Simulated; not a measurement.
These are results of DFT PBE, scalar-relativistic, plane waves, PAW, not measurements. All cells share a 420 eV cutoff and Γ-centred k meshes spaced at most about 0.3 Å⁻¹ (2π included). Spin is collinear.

All energies are static (0 K, no zero-point motion).

Two forms of VMo₃Se₈ were relaxed alike.

A. (parallel moments up to 0.9 μB)

```
CELL_PARAMETERS angstrom
3.32486 0.00000 0.00000
-1.66243 2.87942 0.00000
0.00000 0.00000 32.14625
ATOMIC_POSITIONS crystal
V 0.00000 0.00000 0.50000
Mo 0.00000 0.00000 0.74747
Mo 0.00000 0.00000 0.00000
Mo 0.00000 0.00000 0.25253
Se 0.33333 0.66667 0.79934
Se 0.33333 0.66667 0.05187
Se 0.33333 0.66667 0.30440
Se 0.33333 0.66667 0.54983
Se 0.33333 0.66667 0.94813
Se 0.33333 0.66667 0.20067
Se 0.33333 0.66667 0.45016
Se 0.33333 0.66667 0.69560
```

B. (parallel moments up to 0.9 μB)

```
CELL_PARAMETERS angstrom
3.32481 0.00000 0.00000
-1.66240 2.87937 0.00000
0.00000 0.00000 30.78262
ATOMIC_POSITIONS crystal
V 0.00000 0.00000 0.00000
Mo 0.00000 0.00000 0.75384
Mo 0.00000 0.00000 0.24616
Mo 0.00000 0.00000 0.50000
Se 0.33333 0.66667 0.80800
Se 0.33333 0.66667 0.30032
Se 0.66667 0.33333 0.94795
Se 0.66667 0.33333 0.44584
Se 0.66667 0.33333 0.05205
Se 0.66667 0.33333 0.55416
Se 0.33333 0.66667 0.69968
Se 0.33333 0.66667 0.19200
```

**Question.** Which form is favoured at zero pressure, and by what margin per atom?

**Answer.** They are level within the accuracy (under 1 meV/atom apart). A has space group P-6m2 (No. 187), 25.6 Å³/atom and a gap of 0.17 eV on its mesh; B has space group P-6m2 (No. 187), 24.6 Å³/atom and a gap of 0.16 eV. In A, V has 6 Se at 2.50 Å; Mo on a site of symmetry 3m is surrounded by 6 Se at 2.54 Å; Se on its first site is surrounded by 3 Mo at 2.54 Å; 4 more sites not described. In B, around V lie 6 Se at 2.50 Å; Mo on a site of symmetry 3m is surrounded by 6 Se at 2.54 Å; Se on its first site has 3 Mo at 2.54 Å; 4 more sites not described. Both come from invented guesses.

Weakly bound directions are ill-defined at this level, which has no dispersion term (P-6m2 at 25.6 Å³/atom, P-6m2 at 24.6 Å³/atom), and this can change margins and order among such cells. Kohn–Sham gaps at this level usually fall short of measured ones. No Hubbard U is applied to the 3d shell of V. The magnetic state reached may not be the lowest. Cells relaxed within their symmetry can be saddle points. Some types were kept out of the candidates beforehand, so the set may lack a known form.
